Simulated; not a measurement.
All numbers below come from an electronic-structure code, DFT PBE, scalar-relativistic, plane waves, PAW. Settings: cutoff 420 eV, Γ-centred meshes spaced at most about 0.3 Å⁻¹, and about 0.25 Å⁻¹ or finer for metals (2π included), Gaussian smearing. Spin is collinear.

These are static total energies at zero pressure.

Compare these two cells of Ni₃Pt₂, each relaxed at this level.

A. (parallel moments up to 0.8 μB) Space group R-3m (No. 166), trigonal, a = 2.687 Å, c = 31.527 Å. Ni on a site of symmetry 3m is surrounded by 3 Ni at 2.46 Å, 3 Pt at 2.66 Å and 6 Ni at 2.69 Å; Ni on a site of symmetry -3m has 6 Pt at 2.65 Å and 6 Ni at 2.69 Å; Pt has 6 Ni at 2.65–2.66 Å and 6 Pt at 2.69 Å.

B. (parallel moments up to 0.7 μB) Space group C2/m (No. 12), monoclinic, a = 8.250 Å, b = 3.742 Å, c = 5.849 Å, β = 134.1°. Ni on a site of symmetry 2/m has 6 Pt at 2.59–2.68 Å and 6 Ni at 2.62–2.67 Å; around Ni on a site of symmetry m lie 6 Pt at 2.57–2.67 Å and 6 Ni at 2.60–2.67 Å; Pt is surrounded by 9 Ni at 2.57–2.68 Å and 3 Pt at 2.67–2.70 Å.

Problem. Which placement of the atoms is lower in energy, and by how much?

Solution. B is lower, by 53 meV/atom. The two share one framework of sites and differ in which element sits where. A has Ni and Pt ordered on fcc sites, space group R-3m (No. 166), 13.1 Å³/atom and no gap on its mesh; B has Ni and Pt ordered on fcc sites, space group C2/m (No. 12), 13.0 Å³/atom and no gap. Counting all near atoms (those within 1.25 times the shortest distance at each site), A and B both have Ni 12, Pt 12. Both come from invented guesses.

Spin–orbit coupling, which can matter for Pt, is left out. The magnetic state reached may not be the lowest. Cells relaxed within their symmetry can be saddle points.
